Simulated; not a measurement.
An input:

```yaml
crystal:
  lattice:
    - [2.6542839462, 0.0, 0.0]
    - [-1.3271419731, 2.2986773263, 0.0]
    - [0.0, 0.0, 4.3062776359]
  atoms:
    - { symbol: Ir, position: [0.3333333333, 0.6666666667, 0.25] }
    - { symbol: Ir, position: [0.6666666667, 0.3333333333, 0.75] }
hamiltonian:
  xc: r2scan
  pseudopotentials:
    kind: paw
    paw:
      Ir: "pseudopotentials/Ir.paw"
basis:
  ecutwfc: 500
  fft_grid_basis: typed
kpoints:
  mp_grid: { grid: [15, 15, 8], shift: [0, 0, 0] }
magnetization:
  spin_polarized: false
scf:
  occupations: { method: fermi_dirac, width: 0.1 }
  lower_state_search: "off"
output:
  stress: true
  write_density: true
  write_potential: true
  elf: true
  volumetric_format: npy
```

Output

```
Engine: dft, x86_64-unknown-linux-gnu
Pseudopotentials: kind: paw
Pseudopotential: Ir, paw, valence charge 17, recommended cutoff 500 eV (meta_gga) 
Functional definition: r2SCAN
  parameter k0 = 0.174
  parameter k1 = 0.065
  parameter a1 = 4.9479
  exchange = r2scan_x(k0 = k0, k1 = k1, a1 = a1)
  correlation = r2scan_c
Crystal: 2 atoms, lattice volume = 26.274 Å³
Basis set: ecut = 500 eV, 687 PW (Γ), exchange–correlation on 80×80×128 points (64 copies of the dense FFT grid, shifted against one another)
Bands: 21, of which v1, the nominal top of the filled ones, is band 17 counted from 1 (16 counted from 0)
Symmetry: 24 space group operations
Space group: P63/mmc (ITA 194), of the structure as read, at distance tolerance 3.0e-5 Å
k-points: 135 of 1800
Non-local potential: Ir, projectors of the file, l = 0: 3, l = 1: 2, l = 2: 2, l = 3: 1
PAW form: soft (Blöchl's): semilocal exchange-correlation on the pseudo side does not see the compensation charge
PAW frozen core: Ir, regenerated for the run's functional (the file was generated under x = pbe(κ = 0.804, μ = 0.2195149727645171), c = pbe(β = 0.06672455060314922))
PAW one-centre angular grid: Ir, 590 points (default); XC on 160 Gauss nodes
Initial density: superposition of atomic densities (neutral atoms: chi_scale 0, normalization atom), corrected by the library's trained network
Initial wavefunctions: pseudopotential atomic-orbital guess
Functional: x = r2scan, c = r2scan; τ floored in thin density (d = 2e-4 eV/Å³)
SCF iter   1: F=-23897.056313 eV  HF=-23896.984317 eV  |F-HF|=7.20e-2  |Δ(HF+E_count)|=         —  Δρ=1.22e-2  dr2=1.08e-2  dr2_τ=8.87e-2  ethr=1.77e-3  ⟨swp⟩=5.2  Hψ=12215  notcnv=0
SCF iter   2: F=-23897.058783 eV  HF=-23897.055342 eV  |F-HF|=3.44e-3  |Δ(HF+E_count)|=   7.10e-2  Δρ=7.43e-3  dr2=4.55e-3  dr2_τ=6.20e-4  ethr=3.19e-5  ⟨swp⟩=2.0  Hψ=6125  notcnv=0
SCF iter   3: F=-23897.060203 eV  HF=-23897.060381 eV  |F-HF|=1.77e-4  |Δ(HF+E_count)|=   5.04e-3  Δρ=1.64e-3  dr2=6.67e-4  dr2_τ=9.20e-5  ethr=1.34e-5  ⟨swp⟩=2.4  Hψ=5229  notcnv=0
SCF iter   4: F=-23897.060429 eV  HF=-23897.060327 eV  |F-HF|=1.02e-4  |Δ(HF+E_count)|=   5.36e-5  Δρ=5.30e-4  dr2=5.42e-5  dr2_τ=4.09e-6  ethr=1.96e-6  ⟨swp⟩=2.0  Hψ=4512  notcnv=0
SCF iter   5: F=-23897.060464 eV  HF=-23897.060449 eV  |F-HF|=1.47e-5  |Δ(HF+E_count)|=   1.22e-4  Δρ=2.73e-4  dr2=1.62e-5  dr2_τ=1.19e-6  ethr=1.59e-7  ⟨swp⟩=2.0  Hψ=4064  notcnv=0
SCF iter   6: F=-23897.060473 eV  HF=-23897.060473 eV  |F-HF|=2.68e-7  |Δ(HF+E_count)|=   2.36e-5  Δρ=3.82e-5  dr2=3.22e-7  dr2_τ=1.27e-8  ethr=4.77e-8  ⟨swp⟩=2.0  Hψ=4162  notcnv=0
SCF iter   7: F=-23897.060473 eV  HF=-23897.060473 eV  |F-HF|=1.38e-8  |Δ(HF+E_count)|=   4.33e-7  Δρ=1.08e-5  dr2=2.42e-8  dr2_τ=1.32e-9  ethr=2.94e-10  ⟨swp⟩=9.2  Hψ=20016  notcnv=0
SCF 1 converged in 7 iterations: F = -23897.060473 eV  dr2 = 2.42e-8
SCF converged after 7 iterations
Free energy (F): -23897.060473 eV
Harris-Foulkes:  -23897.060473 eV  (|F-HF|=1.38e-8)
Internal energy: -23896.995825 eV  (E = F + TS)
E sigma→0 (E₀):  -23897.028149 eV
Entropy (-TS):   -0.064648 eV (-32.324 meV/atom)
Fermi energy:    28.229976 eV
--- Per-component energies (eV) ---
  E_band       = -128.359889
  E_kinetic    = 1255.539640
  E_local      = -1963.024104  (includes V_loc(G=0)·N_el)
  E_nonlocal   = 148.654907
  E_hartree    = 770.450764
  E_xc         = -513.884116
  E_vxc        = -671.490885  (∫ρ·V_xc dr)
  E_paw        = -18500.371471  (= ΣΔE_a)
  E_vpaw       = -480.572748  (= ΣTr[D̂ρ^β])
  E_aug_tail   = -0.000050  (compensation charges beyond the density's cutoff)
  E_vtau       = 41.626192  (kinetic-family band-sum trace: ∫τ·v_τ [+ j·A + Jᵃ·Aᵃ] dr)
  E_ewald      = -5093.727609
  E_core_change = -0.633787  (= ΣΔE_core)
  E_smearing   = -0.064648  (= −TS)
  E_closure    = 0.000000  (closes the sum)
  Σ components = -23897.060473   (vs F -23897.060473, Δ=0.00e0)
--- Stress (GPa, compression-positive) ---
       37.933211       0.000000      -0.000000
        0.000000      37.933211      -0.000000
       -0.000000      -0.000000      38.285379
  P = ⅓ Tr σ = 38.0506 GPa (380.506 kbar)
--- Band table (eV; the first three rows and the last of 135) ---
  k-point 0: bands = ["-67.0908", "-66.9812", "-23.9539", "-22.9879", "-22.9879", "-22.8350", "-22.8295", "-22.8295", "15.7339", "18.8403", "23.6103", "23.7188", "23.7188", "24.4866", "24.4866", "25.4204", "25.4204", "27.2493", "28.5361", "28.5361", "36.4679"]
  k-point 1: bands = ["-67.0867", "-66.9854", "-23.9134", "-22.9819", "-22.9819", "-22.8800", "-22.8356", "-22.8356", "15.9348", "18.8660", "23.5140", "23.6282", "23.6282", "24.3793", "24.3793", "25.6740", "25.6740", "26.5565", "28.5348", "28.5348", "37.4141"]
  k-point 2: bands = ["-67.0749", "-66.9974", "-23.7973", "-23.0068", "-22.9648", "-22.9648", "-22.8529", "-22.8529", "16.5066", "18.8912", "23.2747", "23.4950", "23.4950", "24.1161", "24.1161", "25.1156", "26.2715", "26.2715", "28.4596", "28.4596", "39.6317"]
  k-point 134: bands = ["-66.9588", "-66.9588", "-23.7179", "-23.7179", "-23.4846", "-23.4846", "-23.0374", "-23.0374", "20.8846", "20.8846", "21.8877", "21.8877", "23.4139", "23.4139", "25.3639", "25.3639", "28.5875", "28.5875", "36.2635", "36.2635", "37.2597"]
```

Command:

```sh
dft run input.yaml --threads 1 --pin off --max-ram 3584MiB --backend cpu --events-out ev --progress --plain --runs-dir out
```

On 1 thread of Intel(R) Xeon(R) Platinum 8259CL CPU @ 2.50GHz (Skylake/Cascade Lake) (shared host) this took about 12 s of wall time and 12 s of CPU time.
